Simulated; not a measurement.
# Polymorphs of SmSi4

These are results of DFT PBE, scalar-relativistic, plane waves, PAW, and for the lanthanide a 4f-in-core norm-conserving potential, in the program, not measurements. All cells share a 690 eV cutoff and Γ-centred k meshes spaced at most about 0.3 Å⁻¹ (about 0.25 or finer for metals, 2π included). No spin polarisation.

The zero of energy is the elements' standard structures at the same level; no fitted shifts are applied.

Temperature and zero-point effects are left out. Only the structures computed here compete, so a lower one can exist.

Invented guesses were relaxed alike, and ends that match in structure were merged. ΔE counts from the first row. Coordination counts Si atoms around Sm (those within 1.25 times the shortest such distance or 1.15 times the sum of covalent radii). The ends were matched against large subsets of the Crystallography Open Database and the Materials Project, so a missing match doesn't prove that a structure is unreported.

```tsv
#	reached from	type and space group	atoms	Å³/atom	coordination	ΔE (meV/atom)	gap on mesh (eV)	in databases
1	a relaxed cell, shaken at random and relaxed again	P-6m2 (No. 187)	10	19.6	Sm 8	0	0.00	no match
2	random cell	P-6m2 (No. 187)	5	23.7	Sm 6	527	0.00	no match
3	random cell	I4/mmm (No. 139)	5	24.9	Sm 4	570	0.00	no match
4	GeF4 type (I-43m), changed on relaxing	Im-3m (No. 229)	5	25.0	Sm 8	801	0.00	no match
5	Co4N type (Pm-3m)	Pm-3m (No. 221)	5	29.9	Sm 6	1602	0.00	no match
```

The lowest: Space group P-6m2 (No. 187), hexagonal, a = 3.880 Å, c = 15.041 Å. Sm on its first site is surrounded by 8 Si at 3.00–3.02 Å; Sm on its second site is surrounded by 8 Si at 3.02–3.06 Å; Si on its first site is surrounded by 4 Si at 2.46–2.50 Å and 3 Sm at 3.00 Å; around Si on its second site lie 3 Si at 2.43 Å and 3 Sm at 3.06 Å; around Si on its third site lie 3 Si at 2.46 Å, 3 Si at 2.68 Å and 1 Sm at 3.02 Å; 1 more site not described. Its energy over the elements is −0.09 eV/atom. It lies below the elements, which doesn't yet make it stable against other compounds or structures. An observed structure of this formula, if there is one, may be missing.

```cif
data_structure
_symmetry_space_group_name_H-M 'P-6m2'
_symmetry_Int_Tables_number 187
_cell_length_a 3.8802
_cell_length_b 3.8802
_cell_length_c 15.0408
_cell_angle_alpha 90.000
_cell_angle_beta 90.000
_cell_angle_gamma 120.000
_cell_volume 196.12
loop_
_atom_site_label
_atom_site_type_symbol
_atom_site_symmetry_multiplicity
_atom_site_Wyckoff_symbol
_atom_site_fract_x
_atom_site_fract_y
_atom_site_fract_z
_atom_site_occupancy
Sm1 Sm 1 e 0.66667 0.33333 0.00000 1
Sm2 Sm 1 d 0.33333 0.66667 0.50000 1
Si1 Si 2 h 0.33333 0.66667 0.86701 1
Si2 Si 2 g 0.00000 0.00000 0.36138 1
Si3 Si 2 i 0.66667 0.33333 0.79926 1
Si4 Si 2 h 0.33333 0.66667 0.29904 1
```

The second: Space group P-6m2 (No. 187), hexagonal, a = 3.988 Å, c = 8.589 Å. Around Sm lie 6 Si at 3.00 Å; Si on a site of symmetry 3m has 1 Si at 2.38 Å and 3 Sm at 3.00 Å; Si on a site of symmetry -6m2 is surrounded by 3 Si at 2.30 Å; around Si on a second site of symmetry -6m2 lie 5 Si at 2.30–2.38 Å. Counting Si atoms around Sm, the first has Sm 8 and the second has Sm 6. The first and the second both hold Si–Si nets. Shaken at random and relaxed again, row 2 falls into row 1, 0.53 eV/atom lower, so it is a saddle point or a shallow minimum. Cells without such a test can be saddle points. Some candidate types were left out of the draw beforehand, so a known form may be missing.

The lanthanide is trivalent by construction, without f bands, f moments or other valences. The reference runs of the other elements, and any phases without the lanthanide, used 420 eV, which shifts energies against them by under 10 meV/atom. The lanthanide's reference is the lowest of its hcp, dhcp and fcc cells.
